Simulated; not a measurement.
## Stability checks on a candidate for Sr2Hg

It was reached by relaxing an invented guess, and it needn't be the stable form of this composition.

Level of theory: DFT PBE, scalar-relativistic, plane waves, PAW. Plane waves to 420 eV, a 10×10×10 mesh through Γ for the 3-atom cell and 0.10 eV Gaussian smearing; no spin polarisation.

```cif
data_structure
_symmetry_space_group_name_H-M 'Fm-3m'
_symmetry_Int_Tables_number 225
_cell_length_a 7.9671
_cell_length_b 7.9671
_cell_length_c 7.9671
_cell_angle_alpha 90.000
_cell_angle_beta 90.000
_cell_angle_gamma 90.000
_cell_volume 505.70
loop_
_atom_site_label
_atom_site_type_symbol
_atom_site_symmetry_multiplicity
_atom_site_Wyckoff_symbol
_atom_site_fract_x
_atom_site_fract_y
_atom_site_fract_z
_atom_site_occupancy
Sr1 Sr 8 c 0.25000 0.75000 0.75000 1
Hg1 Hg 4 b 0.50000 0.00000 0.00000 1
```

The zero of energy is the elements' standard structures at the same level; no fitted shifts are applied. The references include crystalline Hg.

Task: These tests were run: energy against the elements; phonons on a 2×2×2 q mesh. What do they show?

Result:

```json
{"test": "energy against the elements", "result": "−0.28 eV/atom"}
{"test": "phonons on a 2×2×2 q mesh", "result": "no imaginary mode on the mesh"}
```

It fails none of these tests. Whether a mixture of other phases lies lower isn't tested here.

Spin–orbit coupling, which can matter for Hg, is left out. The cell is a metal run without spin; a magnetic state may lie lower. The run for the phonons used a 10×10×10 k mesh and Fermi–Dirac smearing of 0.15 eV.

Wall-clock times, where recorded: PBE single point (3 atoms), 1.2 s; PBE cell relaxation (2 runs, 3 atoms), 5 to 18 s each; PBE phonon run, 8.8 min. They ran on one thread of Arm Neoverse V2. Launch command: `dft run input.yaml --threads 1 --pin off --max-ram 2048MiB --backend cpu --events-out ev --progress --plain --runs-dir out`. This isn't a like-for-like benchmark. The hosts were shared, and the program was a development build.
